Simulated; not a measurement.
**Competing defect configurations in rocksalt MgS, charge +1**

Calculated with an electronic-structure code (density functional theory, PAW, plane waves); no spin–orbit coupling unless a column names it. Supercell S32Mg32Cu, charge +1, a = 10.364 Å, b = 10.364 Å, c = 10.364 Å, α = 90.00°, β = 90.00°, γ = 90.00°, the single k point (¼, ¼, ¼) without its symmetry partners. All starts hold the same atoms, so total energies compare directly. Each was relaxed with PBEsol in a fixed cell; other functionals are single points on PBEsol atoms.

Starts (places in fractions of the cell):
- start 1: Cu started at a second open point at (0.375, 0.500, 0.375)
- start 2: Cu started in the widest void at (0.375, 0.375, 0.375)
- start 3: an added Cu started as a split pair with a Mg atom at (0.500, 0.500, 0.500)
- start 4: an added Cu started as a split pair with a S atom at (0.250, 0.500, 0.500)
- start 5: Cu started midway between two neighbours at (0.375, 0.500, 0.500)
- start 6: Cu started on a S site and S started in the widest void, 2.24 Å apart on the ideal sites at (0.250, 0.500, 0.500; 0.125, 0.375, 0.375)
- start 7: Cu started on a Mg site and Mg started in the widest void, 2.24 Å apart on the ideal sites at (0.500, 0.500, 0.500; 0.375, 0.375, 0.375)

Question: Which start is likely to end lowest, and by about how much?

Answer: PBEsol: start 1, start 2, start 3, start 4, start 5, start 7 (one structure), by 4.71 eV over the next; r²SCAN: start 1, start 2, start 3, start 4, start 5, start 7 (one structure), by 5.36 eV over the next.

```csv
start,PBEsol energy above the lowest (eV),r²SCAN energy above the lowest (eV),"moment (μB; PBEsol, r²SCAN)",nearest atoms at the end (Å)
start 1,0.00,0.00,0 (no spin),"S 2.27, S 2.27, S 2.27, S 2.27"
start 2,0.00,0.00,0 (no spin),"S 2.27, S 2.27, S 2.27, S 2.27"
start 3,0.00,0.00,0 (no spin),"S 2.27, S 2.27, S 2.27, S 2.27"
start 4,0.00,0.00,0 (no spin),"S 2.26, S 2.27, S 2.27, S 2.27"
start 5,0.00,0.00,0 (no spin),"S 2.27, S 2.27, S 2.27, S 2.27"
start 6,4.71,5.36,0 (no spin),"S 2.31, Mg 2.68, Mg 2.71, Mg 2.71"
start 7,0.00,0.00,0 (no spin),"S 2.27, S 2.27, S 2.27, S 2.27"
```

The functionals agree on the lowest. By r²SCAN the Boltzmann weight of the second against the lowest is about 1e-27 at 1000 K, before site counts and vibrations. In start 1, start 3, start 4, start 5, start 7 an atom moved over 1.2 Å, so the end is another structure than the start's name says.

Nearest atoms count from the first placed atom, else from the first vacant site. Each end is a point of small forces, not tested as a minimum, and a lower structure may exist that no start reached.

Wall times with 65 atoms in the input: r2SCAN single point (7 runs), 5.7 to 8.1 s each; PBEsol relaxation (7 runs), 7 to 32 s each. They ran on one NVIDIA GB300 GPU, with 8 threads of Arm Neoverse V2. Launch command: `dft run in.yaml --threads 8 --pin off --max-ram 118750MiB --runs-dir r --events-out ev --progress --plain --backend cuda --devices 0,`. The times give a sense of scale, and aren't a controlled comparison. The hosts were shared, and the program was a development build.
